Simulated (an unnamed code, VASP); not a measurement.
## AlAs in VASP and in the unnamed code

```
Al As
1.0
     4.00698    0.00000    0.00000
    -2.00349    3.47015    0.00000
     0.00000    0.00000    6.58414
Al As
2 2
Direct
  0.33333 0.66667 0.00026
  0.66667 0.33333 0.50026
  0.33333 0.66667 0.37474
  0.66667 0.33333 0.87474
```

Alike in both runs: task single point; functional PBE; k mesh 6 × 6 × 4; no spin polarisation.

```csv
,VASP,unnamed code
version,VASP 6.6.1,unnamed code
potentials or method,"VASP PAW PBE potentials, release 64 (Al, As)","plane waves, PAW"
plane-wave cutoff (eV),520,420
occupations,"gaussian, width 0.01 eV",fixed
valence electrons in the cell,16,36
```

VASP gave:

| Quantity | Value |
| --- | --- |
| gap on the k mesh at the Fermi level (eV) | 1.74 |

Estimate the unnamed code's values.

gap on the k mesh at the Fermi level (eV): 1.75.

The two sets of potentials don't hold the same shells in valence.

A k mesh can miss the band edges.

Time and hardware:

|  | VASP | unnamed code |
| --- | --- | --- |
| wall time | not given | 16 s |
| run on | 1 core | 4 threads |
| processor | AMD EPYC 7R43 (Zen 3) | Arm Neoverse V1 |
| launch command | `mpirun -np 1 vasp_std > vasp.out` | `dft run input.yaml --threads 4 --pin off --max-ram 3686MiB --backend cpu --events-out ev --progress --plain --runs-dir out` |

Each run was timed once on a shared host, so it is rough. A time includes anything else that the run computed. The unnamed code was a development build. These times show the scale of the cost.
